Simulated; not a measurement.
Runs of the program on TaTe. The structure is cubic, space group Pm-3m (No. 221). Conventional cell: a = 3.617 Å, b = 3.617 Å, c = 3.617 Å, α = 90.00°, β = 90.00°, γ = 90.00°. Around Ta (site symmetry m-3m) lie 8 Te at 3.13 Å. Around Te (site symmetry m-3m) lie 8 Ta at 3.13 Å. The cell was built by a generator and needn't be a form met in nature.

```tsv
task	level	spin	cell	k mesh	cutoff (eV)	points for each segment of the path	gap on the mesh (eV)	pressure (GPa)	relaxed volume (Å³/atom)
single point	HF	off	as given	4 × 4 × 4	420	-	none	-11.5	-
relaxation of cell and atoms	HSEsol	off	relaxed	4 × 4 × 4	420	-	none	0.0	18.99
single point	r2SCANh	off	as given	4 × 4 × 4	500	-	none	-19.5	-
single point	r2SCAN0	off	as given	4 × 4 × 4	500	-	none	(c)	-
relaxation of cell and atoms	B3LYP	off	relaxed	4 × 4 × 4	420	-	none	0.0	20.52
single point	HSE06	SOC, no magnetisation	as given	3 × 3 × 3	420	-	none	-19.7	-
band structure	HSE06	off	as given	4 × 4 × 4	420	4	none	-20.2	-
single point	PBEsol0	off	as given	4 × 4 × 4	420	-	none	-23.2	-
band structure	HSE03	off	as given	4 × 4 × 4	420	4	none	-19.8	-
band structure	HSEsol	off	as given	4 × 4 × 4	420	4	none	(a)	-
single point	PBE0	off	as given	4 × 4 × 4	420	-	none	-20.5	-
single point	B3LYP	off	as given	4 × 4 × 4	420	-	none	(b)	-
```

Alike in all rows: potentials or basis built-in PAW; smearing fermi-dirac 0.05 eV; the mesh is coarse, so values aren't converged.

Problem. Fill in the values left out.

Solution. (a) -22.8; (b) -14.1; (c) -21.2.

Caveats: all runs use coarse meshes; the PAW data sets come from PBE, with cores solved anew for the run's functional, which leaves a small shift of forces and pressure; the thresholds are loose for stress (some runs); so large a pressure means that the cell lies far from this level's equilibrium, or that cutoff or potentials fall short (some runs); spin-orbit coupling is left out, which moves the levels of the heavy elements (some runs); the plane-wave basis is chosen anew once the cell has moved, so the energies of steps on either side of that aren't comparable (some runs); the volume moved by over 15 % (some runs).

A k mesh can miss the band edges, and rows without SOC leave out spin-orbit coupling on Ta, Te.

A gap of «none» marks a metal or a gap under the smearing width.

Cost: 12 timed runs behind this (inputs of 2 atoms) needed 6.7 to 68 s of wall time each (median 12 s), on one NVIDIA H100 GPU, with 2 threads of AMD EPYC 7R13 (Zen 3). Among them: B3LYP single point, 6.7 s; r2SCAN0 single point, 8.4 s; PBE0 single point, 11 s; HSEsol band structure, 13 s; HSE06 single point with spin-orbit coupling, 16 s; HSEsol cell relaxation, 68 s. The times give a sense of scale, and aren't a controlled comparison. The hosts were shared with other jobs. The program was a development build.
